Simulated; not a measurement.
The calculation used DFT PBE, scalar-relativistic, plane waves, PAW. Cutoff 420 eV, Γ-centred meshes of about 0.25 Å⁻¹ or finer for metals and 0.3 Å⁻¹ for insulators (2π included), Gaussian smearing. No spin polarisation.

This relaxed Ta4Al cell comes from a structure search over trial cells.

```yaml
crystal:
  lattice:
    - [-1.70147, 1.70147, 7.64543]
    - [1.70147, -1.70147, 7.64543]
    - [1.70147, 1.70147, -7.64543]
  atoms:
    - { symbol: Ta, position: [0.19676, 0.19676, 0.00000] }
    - { symbol: Ta, position: [0.80324, 0.80324, 0.00000] }
    - { symbol: Ta, position: [0.59561, 0.59561, 0.00000] }
    - { symbol: Ta, position: [0.40439, 0.40439, 0.00000] }
    - { symbol: Al, position: [0.00000, 0.00000, 0.00000] }
```

Q: Does it survive phonon and random-displacement tests?

A: As far as tested, yes. The phonons at Γ show no imaginary mode. (Phonon run: 12×12×12 k mesh, Gaussian smearing of 0.10 eV.) After random moves of the atoms it relaxes back. Other q points weren't tested. The optical modes at Γ run from 102 to 299 cm⁻¹. Around Ta on its first site lie 8 Ta at 2.86–2.91 Å, 1 Al at 3.01 Å, 1 Ta at 3.17 Å and 4 Ta at 3.40 Å; Ta on its second site is surrounded by 4 Al at 2.82 Å, 5 Ta at 2.86–2.92 Å, 1 Ta at 3.17 Å and 4 Ta at 3.40 Å; around Al lie 8 Ta at 2.82 Å, 2 Ta at 3.01 Å and 4 Al at 3.40 Å.

Spin–orbit coupling, which can matter for Ta, is left out. Phonons of metals hang on the k mesh and the smearing.

Wall time of the runs, where recorded: PBE cell relaxation (5 atoms), 93 s on one thread; PBE phonon run, 5.6 min on 3 threads. They ran on Intel Xeon at 2.7 GHz. Launch command of the longer: `dft run input.yaml --threads 3 --pin off --max-ram 7680MiB --backend cpu --events-out ev --progress --plain --runs-dir out`. This isn't a like-for-like benchmark. The hosts were shared, and the program was a development build.
